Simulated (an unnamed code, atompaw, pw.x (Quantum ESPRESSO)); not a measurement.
# H (Z = 1): does the PAW (atompaw) potential hold in the solid?

```json
{
 "Element": "hydrogen (H)",
 "Generator": "atompaw 4.2.0.5",
 "Type": "PAW",
 "Functional": "PBE",
 "Relativity": "scalar-relativistic",
 "Frozen core": "none",
 "Valence charge": "1",
 "Reference configuration": "1s1",
 "Partial waves": "1s (bound): rc 1.10 bohr; 1s channel at -0.15 Ry: rc 1.10 bohr; 2p channel at 0.05 Ry: rc 1.10 bohr; 2p channel at 1.75 Ry: rc 1.05 bohr",
 "Local potential": "bessel scheme, radius 1.05 bohr",
 "Core correction": "none",
 "Augmentation charge": "sinc compensation charge, radius 0.80 bohr; PAW radius 1.10 bohr; waves and projectors: custom polynom2 7 10 vanderbiltortho"
}
```

Crystal test: sc H in pw.x 7.5, no spin, 18³ k-points, Fermi–Dirac smearing 0.01 Ry, cutoffs 40/400 Ry. The reference is all-electron LAPW (unnamed code) with the same functional, mesh and smearing; V0 and B0 come from Birch–Murnaghan fits to the pressures at five volumes. Errors are pseudo minus all-electron; Δ is the rms difference of the E(V) curves that follow from these fits, minima aligned, over ±6 % about the mean V0. Mesh and smearing are coarse, so the numbers serve the comparison and aren't converged zero-temperature values; the lattice is a test structure that the element need not adopt.

All-electron: a0 = 1.457 Å (V0 = 3.09 Å³/atom), B0 = 101.5 GPa.

**Question.** How far does the potential miss the all-electron equation of state?

**Answer.** mean pressure error (GPa): +0.24; a0 (Å): 1.458; a0 error (%): +0.07; B0 error (%): +0.2; Δ (meV/atom): 0.2.

```json
{"V (Å³/atom)": "2.904", "P all-electron (GPa)": "6.98", "P pseudo (GPa)": "7.27"}
{"V (Å³/atom)": "2.981", "P all-electron (GPa)": "3.90", "P pseudo (GPa)": "4.16"}
{"V (Å³/atom)": "3.057", "P all-electron (GPa)": "1.13", "P pseudo (GPa)": "1.37"}
{"V (Å³/atom)": "3.133", "P all-electron (GPa)": "-1.36", "P pseudo (GPa)": "-1.15"}
{"V (Å³/atom)": "3.210", "P all-electron (GPa)": "-3.61", "P pseudo (GPa)": "-3.42"}
```

**Question.** At the middle volume, how do free energy and pressure move when the wave cutoff is lowered (ecutrho held at 400 Ry)?

**Answer.**

```json
{"cutoff (Ry)": "18", "shift of F (meV/atom)": "+9.9", "shift of P (GPa)": "-2.31"}
{"cutoff (Ry)": "24", "shift of F (meV/atom)": "+0.8", "shift of P (GPa)": "-0.26"}
{"cutoff (Ry)": "32", "shift of F (meV/atom)": "+0.2", "shift of P (GPa)": "+0.05"}
```

The run at the middle volume (220 k-points, 5 iterations) took about 3.2 s on one core of a shared host (Intel(R) Xeon(R) Platinum 8488C, 96 threads, 372 GiB, load 68).
